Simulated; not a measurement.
# NaGdS2 (R-3m): the equilibrium volume, part 2 of 2

Aim: the volume at which the pressure of NaGdS2 (R-3m) vanishes. This structure was made by substitution into a known type, so it needn't be the compound's stable form.

DFT PBEsol, scalar-relativistic, plane waves, PAW. Earlier steps stand in the parts before.

### Step 4. Relaxing cell and atoms

input.yaml reads:

```yaml
crystal:
  lattice:
    - [1.9906774876, 1.1493181833, 6.5719099947]
    - [-1.9906774876, 1.1493181833, 6.5719099947]
    - [0.0, -2.2986363666, 6.5719099947]
  atoms:
    - { symbol: Na, position: [0.5, 0.5, 0.5] }
    - { symbol: Gd, position: [0.0, 0.0, 0.0], spin: 7.57 }
    - { symbol: S, position: [0.2571032987, 0.2571032987, 0.2571032987] }
    - { symbol: S, position: [0.7428967013, 0.7428967013, 0.7428967013] }
basis:
  ecutwfc: 420
kpoints:
  mp_grid: { grid: [9, 9, 9] }
hamiltonian:
  xc: pbesol
scf:
  occupations: { method: gaussian, width: 0.02 }
  lower_state_search: "off"
output:
  forces: true
  stress: true
  eigenvalues: true
  populations: true
  hubbard: { sites: [{ species: Gd, l: f }] }
  write_density: true
  write_potential: true
  elf: true
  volumetric_format: npy
magnetization:
  spin_polarized: true
relax:
  adjacent_minimum: "off"
  f_tol: 0.005
  max_steps: 80
  cell: { stress_tol: 0.05 }
```

Run with:

```console
$ dft run input.yaml --threads 8 --pin off --max-ram 14336MiB --backend cpu --events-out ev --progress --plain --runs-dir out
```

The program printed:

```text
Warning: RAYON_NUM_THREADS=8 ignored (pool sized by the plan → 8); use --threads N
basis.fft_grid_basis auto: the FFT boxes are laid along the combinations [[1, -1, 0], [0, 1, 0], [0, -1, 1]] of the cell's own vectors, 3.981, 6.962 and 3.981 Å long. The dense box has 27×48×27 points. Along the cell's own vectors, as sized, it would have 48×48×48, 3.16 times as many. Of the 12 symmetry operations that the crystal satisfies within crystal.symmetry.tolerance (time reversal apart; of a slab, those that keep its plane) the dense box along the cell's own vectors carries 12, and the one as laid loses 8 of those. basis.fft_grid_basis: typed keeps the cell's own vectors: state it where this run's energies or levels are differenced outside the engine with another run's, or held beside a run that keeps those vectors. Those combinations have planes normal to reciprocal vector 3, as the cell's own vectors have. Each planar average written beside output.write_density, output.write_potential has a row for each plane of the box: 27. The volumetric files lie along those combinations, not along the cell's own vectors: a cube or XSF file states them, and fields.json those of NumPy files.
Gd: projections on atomic orbitals take those of the free atom [Kr 4d10] 4f7 5s2 5p6 5d1 6s2, of charge +0.00 (hamiltonian.pseudopotentials.projection_atoms); the dataset's partial waves leave at most 2.5e-4 of an orbital's norm unspanned inside its sphere
Engine: dft, aarch64-unknown-linux-gnu
Pseudopotentials: kind: paw
Pseudopotential: Na, paw, valence charge 9, recommended cutoff 420 eV (normal), Na.paw
Pseudopotential: Gd, paw, valence charge 18, recommended cutoff 420 eV (normal), Gd.paw
Pseudopotential: S, paw, valence charge 6, recommended cutoff 420 eV (normal), S.paw
Functional definition: PBEsol
  exchange = pbesol_x
  correlation = pbesol_c
Crystal: 4 atoms, lattice volume = 90.216 Å³
Basis set: ecut = 420 eV, 1779 PW (Γ), FFT grids on a1−a2, a2, −a2+a3, exchange–correlation on 54×96×54 points (8 copies of the dense FFT grid, shifted against one another)
Bands: 28, of which v1, the nominal top of the filled ones, is band 20 counted from 1 (19 counted from 0)
Symmetry: 12 space group operations
Space group: R-3m (ITA 166), of the structure as read, at distance tolerance 4.5e-5 Å
Magnetic group: BNS 166.97 (UNI 1327), of the structure as read, at distance tolerance 4.5e-5 Å
k-points: 85 of 729
Non-local potential: Na, projectors of the file, l = 0: 3, l = 1: 2, l = 2: 1
Non-local potential: Gd, projectors of the file, l = 0: 3, l = 1: 2, l = 2: 2, l = 3: 3
Non-local potential: S, projectors of the file, l = 0: 2, l = 1: 2, l = 2: 2
PAW form: soft (Blöchl's): semilocal exchange-correlation on the pseudo side does not see the compensation charge
PAW frozen core: Na, regenerated for the run's functional, and the local potential with it (the file was generated under x = pbe(κ = 0.804, μ = 0.2195149727645171), c = pbe(β = 0.06672455060314922))
PAW frozen core: Gd, regenerated for the run's functional, and the local potential with it (the file was generated under x = pbe(κ = 0.804, μ = 0.2195149727645171), c = pbe(β = 0.06672455060314922))
PAW frozen core: S, regenerated for the run's functional, and the local potential with it (the file was generated under x = pbe(κ = 0.804, μ = 0.2195149727645171), c = pbe(β = 0.06672455060314922))
PAW one-centre angular grid: Na, 110 points (default); XC on 64 Gauss nodes
PAW one-centre angular grid: Gd, 590 points (default); XC on 64 Gauss nodes
PAW one-centre angular grid: S, 110 points (default); XC on 64 Gauss nodes
Initial density: superposition of atomic densities (chi_scale 0.1, normalization cell, long waves kept (reshape's long-wave potential 0.01 eV rms))
Starting moments: Σ|m| = 7.57 μB on 1 of 4 sites
Initial wavefunctions: pseudopotential atomic-orbital guess
Functional: x = pbesol(κ = 0.804, μ = 0.12345679012345678), c = pbesol(β = 0.046)
SCF iter   1: F=—  HF=-12478.762664 eV  |F-HF|=—  |Δ(HF+E_count)|=         —  Δρ=1.44e-1 (↑1.44e-1 ↓9.79e-2)  dr2=1.03e1  dr2_m=1.13e1  M=6.656 μB ∫|m|=6.657 μB  β_m=0.27  ethr=3.10e-3  ⟨swp⟩=6.0  Hψ=22136  notcnv=0
Mixer restart at iter 1: flushing history
preconditioner: auto → Kerker (q_TF=auto, 2.372 Å⁻¹)  [metal: Δε(μ)=0.000 eV  Ē_g=8.373 eV  σ=0.020 eV  W_gap=0.00  n_scr=22 (ndim 8)  ℏωp=19.9 eV  f_vac=0.000  D(μ)=16.30/eV (n_scr^D=280)]
spin=Collinear: Kerker preconditioning applied to the charge; magnetization (m = ρ↑ − ρ↓) channel mixes plain (no charge-response kernel on spin).
SCF iter   2: F=—  HF=-12479.792085 eV  |F-HF|=—  |Δ(HF+E_count)|=    1.03e0  Δρ=1.36e-1 (↑9.95e-2 ↓1.36e-1)  dr2=1.25e0  dr2_m=1.13e1  M=7.000 μB ∫|m|=7.292 μB  β_m=0.53  ethr=3.10e-3  ⟨swp⟩=3.9  Hψ=11734  notcnv=0  defer=522
Mixer restart at iter 2: flushing history
preconditioner: auto → Resta (q_TF=auto, 2.372 Å⁻¹)  ε∞=6.1  [insulator: Δε(μ)=1.486 eV  Ē_g=8.831 eV  σ=0.020 eV  W_gap=1.00  n_scr=22 (ndim 8)  ℏωp=19.9 eV  f_vac=0.000  D(μ)=0.00/eV (n_scr^D=0)  ε∞_Penn≈6.1]
spin=Collinear: Resta preconditioning applied to the charge; magnetization (m = ρ↑ − ρ↓) channel mixes plain (no charge-response kernel on spin).
SCF iter   3: F=—  HF=-12479.124523 eV  |F-HF|=—  |Δ(HF+E_count)|=   6.68e-1  Δρ=7.10e-2 (↑4.94e-2 ↓7.10e-2)  dr2=6.80e-1  dr2_m=2.92e0  M=7.000 μB ∫|m|=7.156 μB  β_m=1.00  ethr=3.10e-3  ⟨swp⟩=2.3  Hψ=9683  notcnv=0  defer=307
SCF iter   4: F=—  HF=-12478.704788 eV  |F-HF|=—  |Δ(HF+E_count)|=   4.20e-1  Δρ=9.26e-3 (↑5.92e-3 ↓9.26e-3)  dr2=1.65e-1  dr2_m=1.53e-2  M=7.000 μB ∫|m|=7.041 μB  β_m=0.30  ethr=1.74e-3  ⟨swp⟩=2.5  Hψ=9116  notcnv=0  defer=307
SCF iter   5: F=—  HF=-12480.000239 eV  |F-HF|=—  |Δ(HF+E_count)|=    1.30e0  Δρ=7.27e-3 (↑4.15e-3 ↓7.27e-3)  dr2=3.55e-2  dr2_m=2.25e-2  M=7.000 μB ∫|m|=7.056 μB  β_m=1.00  ethr=4.23e-4  ⟨swp⟩=2.5  Hψ=9681  notcnv=0  defer=310
SCF iter   6: F=—  HF=-12480.483809 eV  |F-HF|=—  |Δ(HF+E_count)|=   4.84e-1  Δρ=1.20e-3 (↑1.20e-3 ↓1.15e-3)  dr2=6.08e-3  dr2_m=5.06e-5  M=7.000 μB ∫|m|=7.040 μB  β_m=0.30  ethr=9.11e-5  ⟨swp⟩=2.5  Hψ=9385  notcnv=0  defer=314
SCF iter   7: F=—  HF=-12480.802849 eV  |F-HF|=—  |Δ(HF+E_count)|=   3.19e-1  Δρ=7.27e-4 (↑6.40e-4 ↓7.27e-4)  dr2=6.10e-4  dr2_m=2.33e-4  M=7.000 μB ∫|m|=7.041 μB  β_m=1.00  ethr=1.56e-5  ⟨swp⟩=2.5  Hψ=9502  notcnv=0  defer=316
SCF iter   8: F=—  HF=-12480.954339 eV  |F-HF|=—  |Δ(HF+E_count)|=   1.51e-1  Δρ=3.29e-4 (↑2.67e-4 ↓3.29e-4)  dr2=1.09e-4  dr2_m=3.56e-5  M=7.000 μB ∫|m|=7.039 μB  β_m=1.00  ethr=1.56e-6  ⟨swp⟩=2.5  Hψ=9401  notcnv=0  defer=317
SCF iter   9: F=—  HF=-12481.032130 eV  |F-HF|=—  |Δ(HF+E_count)|=   7.78e-2  Δρ=2.23e-4 (↑1.68e-4 ↓2.23e-4)  dr2=6.07e-5  dr2_m=1.37e-5  M=7.000 μB ∫|m|=7.039 μB  β_m=0.30  ethr=2.80e-7  ⟨swp⟩=2.4  Hψ=9420  notcnv=0  defer=317
Mixer restart at iter 9: flushing history
spin-set hold released at iteration 9 (site moments contracting): the magnetisation degrees of freedom join the quasi-Newton model from the next iteration; the mixer history was flushed
SCF iter  10: F=—  HF=-12481.070093 eV  |F-HF|=—  |Δ(HF+E_count)|=   3.80e-2  Δρ=2.25e-4 (↑1.53e-4 ↓2.25e-4)  dr2=3.94e-5  dr2_m=2.22e-5  M=7.000 μB ∫|m|=7.040 μB  β_m=0.65  ethr=1.56e-7  ⟨swp⟩=2.1  Hψ=8593  notcnv=0  defer=317
SCF iter  11: F=—  HF=-12481.108423 eV  |F-HF|=—  |Δ(HF+E_count)|=   3.83e-2  Δρ=2.38e-4 (↑2.38e-4 ↓1.34e-4)  dr2=8.43e-5  dr2_m=1.29e-5  M=7.000 μB ∫|m|=7.042 μB  β_m=0.77  ethr=1.01e-7  ⟨swp⟩=3.2  Hψ=11425  notcnv=0  defer=317
SCF iter  12: F=—  HF=-12481.108417 eV  |F-HF|=—  |Δ(HF+E_count)|=   6.31e-6  Δρ=9.89e-5 (↑2.89e-5 ↓9.89e-5)  dr2=1.41e-5  dr2_m=1.57e-6  M=7.000 μB ∫|m|=7.041 μB  β_m=0.77  ethr=1.01e-7  ⟨swp⟩=2.0  Hψ=8192  notcnv=0  defer=317
SCF iter  13: F=—  HF=-12481.108412 eV  |F-HF|=—  |Δ(HF+E_count)|=   4.69e-6  Δρ=7.45e-5 (↑7.45e-5 ↓5.70e-5)  dr2=1.64e-5  dr2_m=3.45e-7  M=7.000 μB ∫|m|=7.042 μB  β_m=0.64  ethr=3.61e-8  ⟨swp⟩=2.0  Hψ=8220  notcnv=0  defer=316
SCF iter  14: F=—  HF=-12481.108405 eV  |F-HF|=—  |Δ(HF+E_count)|=   6.63e-6  Δρ=1.23e-5 (↑1.23e-5 ↓8.34e-6)  dr2=3.18e-7  dr2_m=4.65e-8  M=7.000 μB ∫|m|=7.042 μB  β_m=0.82  ethr=3.61e-8  ⟨swp⟩=2.0  Hψ=6874  notcnv=0  defer=316
iter 15 did not close the SCF: its close was put off until two iterations running show no level that it waits for move by more than its bar (scf_convergence_deferred on its scf_iter line)
SCF iter  15: F=-12481.108405 eV  HF=-12481.108405 eV  |F-HF|=2.31e-10  |Δ(HF+E_count)|=   5.00e-8  Δρ=1.75e-6 (↑1.47e-6 ↓1.75e-6)  dr2=1.53e-8  dr2_m=3.80e-10  M=7.000 μB ∫|m|=7.042 μB  β_m=0.90  ethr=2.56e-10  ⟨swp⟩=16.0  Hψ=35452  notcnv=0
iter 16 did not close the SCF: its close was put off until two iterations running show no level that it waits for move by more than its bar (scf_convergence_deferred on its scf_iter line)
SCF iter  16: F=-12481.108405 eV  HF=-12481.108405 eV  |F-HF|=4.46e-10  |Δ(HF+E_count)|=   3.99e-9  Δρ=7.42e-7 (↑4.99e-7 ↓7.42e-7)  dr2=2.26e-9  dr2_m=4.96e-11  M=7.000 μB ∫|m|=7.042 μB  β_m=0.95  ethr=3.93e-11  ⟨swp⟩=5.9  Hψ=24948  notcnv=0
SCF iter  17: F=-12481.108405 eV  HF=-12481.108405 eV  |F-HF|=2.13e-10  |Δ(HF+E_count)|=  7.84e-10  Δρ=2.57e-7 (↑2.57e-7 ↓2.13e-7)  dr2=3.43e-10  dr2_m=2.97e-12  M=7.000 μB ∫|m|=7.042 μB  ethr=5.80e-12  ⟨swp⟩=5.3  Hψ=24160  notcnv=0
SCF 1 converged in 17 iterations: F = -12481.108405 eV  dr2 = 3.43e-10
relax step   1: F+E_penalty+E_count = -12481.10840539 eV  Δ(F+E_penalty+E_count) = +0.000e0 eV  max|allowed force component| = 1.002e-2 eV/Å  Δτ_max = 0.0000 Å  P = +0.019 GPa  Ω = 90.216 Å³  (17 SCF iters, dr2 threshold 1.00e-7 eV, accepted)
[... 13 lines left out ...]
relax step   2: F+E_penalty+E_count = -12481.10838556 eV  Δ(F+E_penalty+E_count) = +1.983e-5 eV  max|allowed force component| = 1.453e-2 eV/Å  Δτ_max = 0.0027 Å  P = -0.061 GPa  Ω = 90.249 Å³  energy of the carried Pulay correction = -2.708e-6 eV  (5 SCF iters, dr2 threshold 6.27e-9 eV, rejected (line search))
[... 12 lines left out ...]
relax step   3: F+E_penalty+E_count = -12481.10841837 eV  Δ(F+E_penalty+E_count) = -1.298e-5 eV  max|allowed force component| = 2.408e-4 eV/Å  Δτ_max = 0.0012 Å  P = -0.006 GPa  Ω = 90.213 Å³  energy of the carried Pulay correction = +2.864e-7 eV  (7 SCF iters, accepted)
[... 8 lines left out ...]
relax step   4: F+E_penalty+E_count = -12481.10841768 eV  Δ(F+E_penalty+E_count) = +6.893e-7 eV  max|allowed force component| = 2.406e-4 eV/Å  Δτ_max = 0.0000 Å  P = -0.006 GPa  Ω = 90.213 Å³  stress off target by 7.87e-3 GPa  SCF on the basis re-selected at this cell (its energy is not comparable with the rows above)  (2 SCF iters)
basis re-selected at this cell: Δ(F+E_penalty+E_count) = +6.893e-7 eV, ΔP = +0.000 GPa vs the last step (what re-selecting the basis moved, of the pressure what is left beyond the Pulay correction that the steps carried, after the strain that the cell walked since its last selection, with what the two solves' SCF thresholds leave and, on support functions, any second-order correction that the steps lacked; it is no measure of the basis error at this ecutwfc). This SCF's stress stands 7.87e-3 GPa from its target on what of the cell is left free (relax.cell.stress_tol is 5.00e-2 GPa) and its largest allowed force component is 2.41e-4 eV/Å (relax.f_tol is 5.00e-3 eV/Å): within both
SCF converged after 2 iterations
Magnetization: 7.0000 μB (23.0000 up, 16.0000 down)
Absolute magnetization: 7.0419 μB (∫|ρ↑−ρ↓|, with the PAW one-centre terms)
Spin contamination: 0.0101 ħ² per cell (⟨S²⟩ above its minimum at these occupations)
Per-site moments (μB) at R_I (Å): [(-0.0006043327318140822, 1.199670510165973), (6.886635811916611, 1.133147241860457), (-0.004199514178420436, 1.1331472418604573), (-0.004199514178420647, 1.133147241860457)]
Free energy (F): -12481.108418 eV
Harris-Foulkes:  -12481.108418 eV  (|F-HF|=1.09e-11)
Internal energy: -12481.108418 eV  (E = F + TS)
E sigma→0 (E₀):  -12481.108418 eV
Fermi energy:    7.687388 eV
--- Per-component energies (eV) ---
  E_band       = -262.504739
  E_kinetic    = 740.067541
  E_local      = -3981.120415  (includes V_loc(G=0)·N_el)
  E_nonlocal   = 465.278304
  E_hartree    = 1574.157106
  E_xc         = -464.526337
  E_vxc        = -479.705706  (∫ρ·V_xc dr)
  E_paw        = -7769.196501  (= ΣΔE_a)
  E_vpaw       = -155.338521  (= ΣTr[D̂ρ^β])
  E_aug_tail   = -0.000033  (compensation charges beyond the density's cutoff)
  E_ewald      = -3046.607848
  E_core_change = 0.839763  (= ΣΔE_core)
  E_smearing   = -0.000000  (= −TS)
  E_closure    = 0.000000  (closes the sum)
  Σ components = -12481.108418   (vs F -12481.108418, Δ=0.00e0)
--- Forces (eV/Å), atoms counted from 1 ---
  atom   1  Na     0.00000000    -0.00000000     0.00000000
  atom   2  Gd     0.00000000     0.00000000     0.00000000
  atom   3  S     -0.00000000    -0.00000000    -0.00024060
  atom   4  S      0.00000000     0.00000000     0.00024060
  max |Σ_I F_I| component: 1.05e-30 eV/Å
--- Stress (GPa, compression-positive) ---
       -0.005033       0.000000      -0.000000
        0.000000      -0.005033      -0.000000
       -0.000000      -0.000000      -0.007867
  P = ⅓ Tr σ = -0.0060 GPa (-0.060 kbar)
--- Band table (eV; the first three rows and the last of 170) ---
  k-point 0 ↑: bands = ["-43.4166", "-36.9532", "-15.5095", "-15.4989", "-15.4989", "-14.5001", "-14.2967", "-14.2967", "-4.9425", "-3.9162", "3.2076", "3.4426", "3.4426", "3.4632", "3.5268", "3.5591", "3.5591", "3.6080", "4.8260", "4.8260", "6.6939", "6.7924", "6.7924", "9.9164", "9.9164", "10.4622", "10.5834", "12.0466"]
[... 3 lines left out ...]
--- Relaxed structure (3 steps of the walk, 2 accepted, 1 SCFs on fresh bases) ---
  F+E_penalty+E_count = -12481.10841768 eV   max|allowed force component| = 2.406e-4 eV/Å   (the final SCF, on the basis selected at the relaxed cell)
  cell:  # Å, volume = 90.2126 Å³
    - [1.990737814443708, 1.1493530130550427, 6.571257333817539]
    - [-1.990737814443708, 1.1493530130550427, 6.571257333817539]
    - [-9.406964198177977e-35, -2.298706026110084, 6.571257333817539]
  atoms:
    - { symbol: Na, position: [0.49999999999999994, 0.49999999999999994, 0.49999999999999994] }
    - { symbol: Gd, position: [-9.716513665735161e-36, 4.392491198706061e-36, 5.6292879114769505e-36] }
    - { symbol: S, position: [0.25704025321595925, 0.25704025321595925, 0.2570402532159592] }
    - { symbol: S, position: [0.7429597467840406, 0.7429597467840406, 0.7429597467840405] }
--- Löwdin populations: 4 sites ---
  site symbol       q [e]    m [muB]
     0     Na      8.3323    -0.0018
     1     Gd     17.4898     6.9909
     2      S      6.5434     0.0033
     3      S      6.5434     0.0033
  spilling = 0.002336 (of n_electrons = 39.000000)
--- Occupation matrices: 1 shell (Löwdin-built; ε = 2.00e-2, provisional) ---
  Gd1 f_4F: site group D3d (-3m)
  Gd1 f_4F up     Tr n = 6.9946  λ = 0.999 0.999 0.999 0.999 1.000 1.000 1.000  [7× z3 0.14 (T1u 0.43) Eu(0.57)]
  Gd1 f_4F dn     Tr n = 0.1396  λ = 0.000 0.010 0.010 0.012 0.031 0.031 0.043  [7× z3 0.14 (T1u 0.43) Eu(0.57)]
  Tr n, λ and their labels are of the run-group-symmetrised matrices; stabiliser: 12 of 24 elements of G0×{1,Θ} (closed), max defect 4.6e-15 at τ = 4.2e-3
```

Wall time 18 s (8 threads of Arm Neoverse V1, shared host); peak memory 0.72 GiB.

Step by step:

```csv
step,energy from step 1 (meV/atom),largest force component (eV/Å),pressure (GPa),volume (Å³/atom)
1,0.0,0.010,0.02,22.554
2,0.0,0.015,-0.06,22.562
3,0.0,0.000,-0.01,22.553
4,0.0,0.000,-0.01,22.553
```

Step 1 is the start. Step 2 was tried and not accepted. Step 4 repeats the geometry before it on a plane-wave basis chosen anew for the final cell, which leaves the energy as it was. The run keeps the 12 symmetry operations that it found, so it can't reach a distortion that breaks them.

Result: volume 22.553 Å³/atom, pressure -0.01 GPa, gap on the mesh 1.79 eV, moments in the atoms' spheres Gd 6.89 μB.

### Step 5. Pressure against volume so far

```csv
step,level,mesh,relaxed,volume (Å³/atom),pressure (GPa)
2,PBEsol,6×6×6,nothing,23.387,3.37
3,PBEsol,6×6×6,all,22.554,0.03
4,PBEsol,9×9×9,all,22.553,-0.01
```

How the cell compares, before and after:

| cell as typed | before | after | change |
| --- | --- | --- | --- |
| a (Å) | 7.437 | 6.962 | -6.4 % |
| b (Å) | 7.437 | 6.962 | -6.4 % |
| c (Å) | 7.437 | 6.962 | -6.4 % |
| α (°) | 30.44 | 33.23 | +2.80° |
| β (°) | 30.44 | 33.23 | +2.80° |
| γ (°) | 30.44 | 33.23 | +2.80° |
| volume (Å³/atom) | 23.387 | 22.553 | -3.6 % |
| shortest distance (Å) | 2.662 | 2.747 | +3.2 % |
| space group | R-3m | R-3m | same |

### Step 6. What came out

What follows sums up all 2 parts. Changes of volume or cell count from the first structure of part 1.

| quantity | value |
| --- | --- |
| volume | 22.553 Å³/atom |
| pressure | -0.01 GPa |
| conventional cell | a = 3.981 Å, b = 3.981 Å, c = 19.714 Å, α = 90.00°, β = 90.00°, γ = 120.00° |
| gap on the mesh | 1.79 eV |
| spin moments in spheres | Gd 6.89 μB |

**Reading.** From the first run shown, the volume went from 23.39 to 22.55 Å³/atom (-3.6 %) in 3 runs, where the pressure is zero within 0.01 GPa. No U or exact exchange acts on the open f shell of Gd, so the gap holds for this level alone and is likely too small. Spin–orbit coupling is left out, though the cell holds Gd; it splits the 4f levels.
